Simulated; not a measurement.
A run of the program:

input.yaml

```yaml
crystal:
  lattice:
    - [2.99508, 0.0, 0.0]
    - [-1.49754, 2.59381, 0.0]
    - [0.0, 0.0, 28.28305]
  atoms:
    - { symbol: Mo, position: [0.33333, 0.66667, 0.25937] }
    - { symbol: Mo, position: [0.66667, 0.33333, 0.3417] }
    - { symbol: C, position: [0.0, 0.0, 0.30053] }
kpoints:
  mp_grid: { grid: [10, 10, 1] }
scf:
  occupations: { method: fermi_dirac, width: 0.05 }
hamiltonian:
  xc: lda
  pseudopotentials: { kind: all_electron, lapw: { basis_error: 0.002 } }
output:
  forces: true
  stress: true
  eigenvalues: true
```

Potentials or basis: all-electron LAPW, scalar-relativistic.

The run is started by

```console
$ dft run input.yaml --threads 4 --pin off --max-ram 14336MiB --backend cpu --events-out ev --progress --plain --runs-dir out
```

Hardware: 4 threads of Intel(R) Xeon(R) Processor @ 2.70GHz, with other jobs on the host.

Question: Estimate the wall time of this run.

Answer: Run time: 15 s on 4 threads of Intel(R) Xeon(R) Processor @ 2.70GHz, with other jobs on the host, peak memory 0.76 GiB. Counts: scf iterations 9, plane waves 2823, k points 14, bands 42.
